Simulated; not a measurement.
Relaxation: In2Au

Launch command:

```bash
dft run input.yaml --threads 2 --pin off --max-ram 3584MiB --backend cpu --events-out ev --progress --plain --runs-dir out
```

Input:

```yaml
crystal:
  lattice:
    - [0.0, 3.24775, 3.24775]
    - [3.24775, 0.0, 3.24775]
    - [3.24775, 3.24775, 0.0]
  atoms:
    - { symbol: Au, position: [0.0, 0.0, 0.0] }
    - { symbol: In, position: [0.25, 0.25, 0.25] }
    - { symbol: In, position: [0.75, 0.75, 0.75] }
  symmetry: { tolerance: 0.0003 }
kpoints:
  mp_grid: { grid: [9, 9, 9], shift: [0, 0, 0] }
magnetization:
  spin_polarized: false
scf:
  occupations: { method: fermi_dirac, width: 0.0121 }
  lower_state_search: "off"
hamiltonian:
  pseudopotentials: { kind: paw }
  xc: pbe
basis:
  ecutwfc: 420
  fft_grid_basis: typed
relax:
  max_steps: 40
  cell: { p_target: 0.0 }
output:
  forces: true
  stress: true
  eigenvalues: true
  bader: true
  populations: true
  elf: true
  write_potential: true
  volumetric_format: npy
  dos:
    e_range: [-12, 8]
    de: 0.05
    projected: { site_lists: { Au: [Au], In: [In] } }
  write_density: true
checkpoint:
  read: saved_state
```

Origin of the cell: a known structure type with other elements, at an estimated volume, so it need not be a known compound.

The saved state is a converged single point of the same cell.

Steps («new basis» is an SCF on plane waves selected anew at the same cell):

| step | ΔF (meV/atom) | max force component (eV/Å) | P (GPa) | volume (Å³) | SCF iterations | step was |
| --- | --- | --- | --- | --- | --- | --- |
| 1 | 0.0 | 0.000 | 6.11 | 68.51 | 6 | accepted |
| 2 | -26.6 | 0.000 | -2.54 | 79.09 | 7 | accepted |
| 3 | -37.9 | 0.000 | -0.41 | 75.66 | 5 | accepted |
| 4 | -38.2 | 0.000 | 0.06 | 75.04 | 5 | accepted |
| 5 | -38.2 | 0.000 | 0.00 | 75.11 | 5 | accepted |
| 6 | -38.9 | 0.000 | -0.02 | 75.11 | 7 | new basis |

Step 1, with forces in eV/Å:

```xyz
3
Lattice="0.000 3.248 3.248 3.248 0.000 3.248 3.248 3.248 0.000" Properties=species:S:1:pos:R:3:forces:R:3 pbc="T T T" step=1
Au    0.000    0.000    0.000    0.000    0.000    0.000
In    1.624    1.624    1.624    0.000    0.000    0.000
In    4.872    4.872    4.872    0.000    0.000    0.000
```

Step 2, with forces in eV/Å:

```xyz
3
Lattice="0.000 3.407 3.407 3.407 0.000 3.407 3.407 3.407 0.000" Properties=species:S:1:pos:R:3:forces:R:3 pbc="T T T" step=2
Au    0.000    0.000    0.000    0.000    0.000    0.000
In    1.703    1.703    1.703    0.000    0.000    0.000
In    5.110    5.110    5.110    0.000    0.000    0.000
```

Step 3, with forces in eV/Å:

```xyz
3
Lattice="0.000 3.357 3.357 3.357 0.000 3.357 3.357 3.357 0.000" Properties=species:S:1:pos:R:3:forces:R:3 pbc="T T T" step=3
Au    0.000    0.000    0.000    0.000    0.000    0.000
In    1.678    1.678    1.678    0.000    0.000    0.000
In    5.035    5.035    5.035    0.000    0.000    0.000
```

Step 6, with forces in eV/Å:

```xyz
3
Lattice="0.000 3.349 3.349 3.349 0.000 3.349 3.349 3.349 0.000" Properties=species:S:1:pos:R:3:forces:R:3 pbc="T T T" step=6
Au    0.000    0.000    0.000    0.000    0.000    0.000
In    1.674    1.674    1.674    0.000    0.000    0.000
In    5.023    5.023    5.023    0.000    0.000    0.000
```

| Quantity | Value |
| --- | --- |
| Free energy lowered by | 38.9 meV/atom |
| Volume change | 9.62 % |
| Final pressure | -0.02 GPa |
| Relaxation steps listed | 6 |
| Formation energy (elements under the same functional, gases as molecules, uncorrected) | -0.246 eV/atom |

Caveats: no moments, though an odd count or open d shells may carry them; no spin-orbit coupling, though heavy elements are present; the relaxation held the start's symmetry, so the end may be a saddle point.

Time: 24 s of wall time on 2 CPU thread(s) of a shared host, from a saved density.
